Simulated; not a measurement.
input.yaml

```yaml
crystal:
  lattice:
    - [1.6953167673, 0.0, 0.0]
    - [-0.8476583836, 1.468187388, 0.0]
    - [0.0, 0.0, 12.1038970969]
  atoms:
    - { symbol: C, position: [0.0, 1.0, 0.0] }
    - { symbol: C, position: [1.0, 1.0, 0.5] }
    - { symbol: C, position: [0.3333333333, 0.6666666667, 0.25] }
    - { symbol: C, position: [0.6666666667, 0.3333333333, 0.75] }
hamiltonian:
  xc: lda
  pseudopotentials:
    kind: paw
    paw:
      C: "pseudopotentials/C.paw"
basis:
  ecutwfc: 420
  fft_grid_basis: typed
kpoints:
  mp_grid: { grid: [28, 28, 4], shift: [0, 0, 0] }
magnetization:
  spin_polarized: false
scf:
  occupations: { method: fermi_dirac, width: 0.1 }
```

and its output:

```
Warning: the record states the generating functional pbe (its physics header spells it `PBE`), which answers neither for hamiltonian.xc's functional nor for the lda family's — results may be inconsistent (PPs are generated against a specific XC)
Engine: dft, aarch64-unknown-linux-gnu
Pseudopotentials: kind: paw
Pseudopotential: C, paw, valence charge 4, recommended cutoff 420 eV (normal) 
Functional definition: SPW92
  exchange = slater_x
  correlation = pw_c
Crystal: 4 atoms, lattice volume = 30.127 Å³
Basis set: ecut = 420 eV, 575 PW (Γ)
Bands: 12, of which v1, the nominal top of the filled ones, is band 8 counted from 1 (7 counted from 0)
Symmetry: 24 space group operations
Space group: P63/mmc (ITA 194), of the structure as read, at distance tolerance 3.1e-5 Å
k-points: 240 of 3136
Non-local potential: C, projectors of the file, l = 0: 2, l = 1: 2, l = 2: 1
PAW form: soft (Blöchl's): semilocal exchange-correlation on the pseudo side does not see the compensation charge
PAW frozen core: C, regenerated for the run's functional, and the local potential with it (the file was generated under x = pbe(κ = 0.804, μ = 0.2195149727645171), c = pbe(β = 0.06672455060314922))
PAW one-centre angular grid: C, 110 points (default); XC on 64 Gauss nodes
Initial density: superposition of atomic densities (neutral atoms: chi_scale 0, normalization atom), corrected by the library's trained network
Initial wavefunctions: pseudopotential atomic-orbital guess
Functional: x = slater, c = lda
SCF iter   1: F=—  HF=-956.197132 eV  |F-HF|=—  |Δ(HF+E_count)|=         —  Δρ=1.16e-2  dr2=2.87e-2  ethr=1.77e-3  ⟨swp⟩=4.8  Hψ=33010  notcnv=0  defer=20
automatic band count: the SCF goes on with 16 bands, as 12 were too few: the levels above may hold too much charge
SCF iter   2: F=—  HF=-956.190577 eV  |F-HF|=—  |Δ(HF+E_count)|=   6.55e-3  Δρ=7.00e-3  dr2=1.25e-2  ethr=1.79e-4  ⟨swp⟩=1.0  Hψ=5760  notcnv=0  defer=36
SCF iter   3: F=—  HF=-956.185999 eV  |F-HF|=—  |Δ(HF+E_count)|=   4.58e-3  Δρ=5.39e-4  dr2=6.24e-5  ethr=7.82e-5  ⟨swp⟩=2.5  Hψ=5353  notcnv=0  defer=36
SCF iter   4: F=—  HF=-956.185952 eV  |F-HF|=—  |Δ(HF+E_count)|=   4.73e-5  Δρ=7.97e-5  dr2=1.06e-6  ethr=3.90e-7  ⟨swp⟩=2.3  Hψ=4988  notcnv=0  defer=37
iter 5 did not close the SCF: its close was put off for the readings that it lacked (scf_convergence_deferred on its scf_iter line)
SCF iter   5: F=-956.185952 eV  HF=-956.185952 eV  |F-HF|=4.40e-9  |Δ(HF+E_count)|=   3.54e-7  Δρ=1.34e-5  dr2=2.36e-8  ethr=6.60e-9  ⟨swp⟩=2.1  Hψ=5011  notcnv=0  defer=37
SCF iter   6: F=-956.185952 eV  HF=-956.185952 eV  |F-HF|=8.91e-11  |Δ(HF+E_count)|=   2.49e-9  Δρ=8.96e-7  dr2=1.47e-10  ethr=1.47e-10  ⟨swp⟩=1.0  Hψ=9232  notcnv=0
SCF 1 converged in 6 iterations: F = -956.185952 eV  dr2 = 1.47e-10
SCF converged after 6 iterations
Free energy (F): -956.185952 eV
Harris-Foulkes:  -956.185952 eV  (|F-HF|=8.91e-11)
Internal energy: -956.151336 eV  (E = F + TS)
E sigma→0 (E₀):  -956.168644 eV
Entropy (-TS):   -0.034615 eV (-8.654 meV/atom)
Fermi energy:    9.873400 eV
--- Per-component energies (eV) ---
  E_band       = 8.153177
  E_kinetic    = 348.284340
  E_local      = -420.255158  (includes V_loc(G=0)·N_el)
  E_nonlocal   = 111.413329
  E_hartree    = 113.757827
  E_xc         = -188.072111
  E_vxc        = -233.696676  (∫ρ·V_xc dr)
  E_paw        = -362.943561  (= ΣΔE_a)
  E_vpaw       = -25.108479  (= ΣTr[D̂ρ^β])
  E_aug_tail   = 0.000022  (compensation charges beyond the density's cutoff)
  E_ewald      = -558.587354
  E_core_change = 0.251330  (= ΣΔE_core)
  E_smearing   = -0.034615  (= −TS)
  E_closure    = 0.000000  (closes the sum)
  Σ components = -956.185952   (vs F -956.185952, Δ=0.00e0)
```

Time and hardware: the run behind this (4 atoms in its input) took 2.1 s of wall time on 2 threads (processor not recorded). The program was a development build.
